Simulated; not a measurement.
**Cd started on a Si site in chalcopyrite CdSiP2, 64 atoms, charge −2**

All numbers come from an electronic-structure code (PAW, plane waves, no spin–orbit coupling) at the single k point (¼, ¼, ¼) without its symmetry partners. The atoms were relaxed with PBEsol in a fixed cell; other functionals are single points on those atoms unless said otherwise. The valence top and gap of the host come from its small cell on a dense mesh, with the band extrema sought between the mesh points, lined up by the mean potential, PBEsol gap 1.24 eV, HSE06 gap 2.00 eV. The charge correction uses an assumed dielectric constant of 10.

Cell: a = 11.289 Å, b = 11.289 Å, c = 10.501 Å, α = 90.00°, β = 90.00°, γ = 90.00°.

Nearest atoms after relaxation, from the placed atom (for vacancies from the middle of the vacant sites): P at 2.45 Å, P at 2.45 Å, P at 2.46 Å, P at 2.46 Å.

Chemical potentials μ are those of reference phases of the elements at zero temperature by the same functional (the usual solids, diamond for C, grey Sn, and the molecules H2, N2, O2, F2, Cl2, Br2 and S8).

```
functional  E(defect) − E(host) − Σ nμ + q·E_VBM (eV)  monopole (eV)  alignment (eV)  formation energy at E_F = VBM (eV)  moment (μB)              wall time, shared host
    PBEsol                                       2.86           0.74           -0.26                                3.34  0 (no spin)  6.8 s on NVIDIA GB300 (relaxation)
     HSE06                                       3.78           0.74           -0.23                                4.29  0 (no spin)                32 s on NVIDIA GB300
```

HSE06 one-electron levels near the gap (the ten most localised at most), from the host's valence top, not corrected for the charge's images:

```tsv
level (eV)	spin	filling	atoms sharing it	element of the atom with most weight
-0.22	both	2.00	28.3	spread
-0.17	both	2.00	13.3	P
0.08	both	2.00	16.0	P
0.22	both	2.00	15.4	P
```

All elements are taken at their own reference at once; growth conditions shift these energies, within the limits that competing phases set.

One k point and a cell of this size can leave errors of several tenths of an eV in such numbers.
